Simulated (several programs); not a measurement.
**Many methods on one cell: SiSnFF (chair-type functionalised monolayer)**

SiSnFF (chair-type functionalised monolayer), relaxed with r2SCAN in the unnamed code, was computed with several methods. In-plane lattice: a = 4.416 Å, b = 4.416 Å, γ = 120.0°; thickness between the outer nuclei 4.21 Å. Si has 1 F at 1.62 Å and 3 Sn at 2.63 Å; Sn has 1 F at 1.92 Å and 3 Si at 2.63 Å; F has 1 Si at 1.62 Å; F has 1 Sn at 1.92 Å. These are computed values for a spin-unpolarised cell that may be hypothetical; none is a measurement.

```yaml
crystal:
  lattice:
    - [4.41596, 0.00000, 0.00000]
    - [-2.20798, 3.82433, 0.00000]
    - [0.00000, 0.00000, 32.00507]
  atoms:
    - { symbol: Si, position: [0.33333, 0.66667, 0.32299] }
    - { symbol: Sn, position: [0.66667, 0.33333, 0.30219] }
    - { symbol: F, position: [0.33333, 0.66667, 0.37358] }
    - { symbol: F, position: [0.66667, 0.33333, 0.24213] }
```
Two periodic directions, a and b.

Gaps and times are for a single point on this cell. Times are rough, from shared hosts (AMD EPYC 9R45 96-Core Processor; Arm Neoverse V1), and each method has its own mesh and cell size. A dagger marks a closed or tiny gap in a crystal that DFT finds insulating: a failure of the method or a wrong SCF state. PM6 (MOPAC), PM7 (MOPAC), GFN1-xTB (tblite), GFN2-xTB (tblite) treat a cluster of cells at its zone centre, which samples few k points: where these miss a band edge, the gap comes out too large for that reason alone. Gaps from k meshes are read at a limited set of points (mesh, symmetry points, PBE's band edges), so each method's own least gap may be somewhat smaller. xTB and the PM methods were fitted mostly to molecules, and can miss a solid's gap by electronvolts. Minimal bases can be far off for gaps. Times of the plane-wave rungs are withheld (a dash), since they come from other jobs, hosts and meshes; the meshes of hybrids and Hartree-Fock don't converge their gaps to the digits shown. GLLB-SC's gap includes the derivative discontinuity. d marks a direct gap, i an indirect one (no mark: not told apart).

| method | kind | gap (eV) | atoms computed | processor time |
| --- | --- | --- | --- | --- |
| PM7 (MOPAC) | semi-empirical | 8.06 | cluster | – |
| GFN1-xTB (tblite) | tight binding | 0.00† | cluster | – |
| GFN2-xTB (tblite) | tight binding | 0.00† | cluster | – |
| PM6 (MOPAC) | semi-empirical | 4.30 | cluster | – |
| LDA | semilocal | 0.30 d | 4 | – |
| light PBE (260 eV, its own mesh) | light plane-wave | 0.40 d | 4 | 6.9 s |
| PBE/single zeta (GPAW) | small basis | 0.00† | 4 | – |
| PBE | semilocal | 0.41 d | 4 | – |
| PBE+SOC | semilocal | 0.33 d | 4 | – |
| r2SCAN | semilocal | 0.62 d | 4 | – |
| GLLB-SC (GPAW) | model potential | 1.23 | 4 | – |
| PBE0 | hybrid | 1.73 d | 4 | – |
| HSE06 | hybrid | 1.10 d | 4 | – |
| LC-ωPBE | hybrid | 5.51 d | 4 | – |
| Hartree-Fock | exact exchange | 6.44 d | 4 | – |
| HSE06+SOC | hybrid | 1.00 d | 4 | – |

Against HSE06 (1.10 eV) and with closed or daggered gaps left aside, the nearest gap at the points sampled is that of HSE06+SOC (-0.10 eV) and the farthest that of PM7 (MOPAC) (+6.95 eV). HSE06 is only a yardstick of convenience, and nearness to it can be luck.

Only the rows marked +SOC include spin-orbit coupling.
